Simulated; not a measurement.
Level of theory: DFT PBE, scalar-relativistic, plane waves, PAW. Settings: cutoff 420 eV, Γ-centred meshes spaced at most about 0.3 Å⁻¹, and about 0.25 Å⁻¹ or finer for metals (2π included), Gaussian smearing. No spin polarisation.

Temperature and zero-point effects are left out.

Compare these two cells of Rb3NaO2, each relaxed at this level.

A.

```yaml
crystal:
  lattice:
    - [6.21577, 0.00000, 0.00000]
    - [0.00000, 4.17089, 0.00000]
    - [-0.92166, 0.00000, 6.21374]
  atoms:
    - { symbol: Rb, position: [0.41876, 0.50000, 0.50549] }
    - { symbol: Rb, position: [0.60458, 0.00000, 0.06330] }
    - { symbol: Rb, position: [0.97541, 0.00000, 0.69045] }
    - { symbol: Na, position: [0.04172, 0.50000, 0.12940] }
    - { symbol: O, position: [0.18025, 0.00000, 0.27192] }
    - { symbol: O, position: [0.75379, 0.50000, 0.84173] }
```

B.

```yaml
crystal:
  lattice:
    - [4.96033, 0.00000, 0.00000]
    - [-2.48017, 4.29577, 0.00000]
    - [0.00000, 0.00000, 9.70616]
  atoms:
    - { symbol: Rb, position: [0.33333, 0.66667, 0.78633] }
    - { symbol: Rb, position: [0.66667, 0.33333, 0.21367] }
    - { symbol: Rb, position: [0.00000, 0.00000, 0.50000] }
    - { symbol: Na, position: [0.00000, 0.00000, 0.00000] }
    - { symbol: O, position: [0.00000, 0.00000, 0.22556] }
    - { symbol: O, position: [0.00000, 0.00000, 0.77444] }
```

Task: Which is lower in energy, and by how much?

Result: A is lower, by 124 meV/atom. A has space group Pm (No. 6), 26.8 Å³/atom and a gap of 0.61 eV on its mesh; B has space group P-3m1 (No. 164), 34.5 Å³/atom and no gap. Counting O atoms around Na and Rb (those within 1.25 times the shortest such distance or 1.15 times the sum of covalent radii; a plus sign parts nearer from farther groups; a slash parts the counts of unlike sites), A has Rb 2+1/3, Na 3 and B has Rb 2/3, Na 2. The denser one is the lower, and pressure would at first widen the difference. Both come from invented guesses.

Kohn–Sham gaps at this level usually fall short of measured ones. A magnetic state wasn't ruled out in cells without spin, among them P-3m1. Cells relaxed within their symmetry can be saddle points.
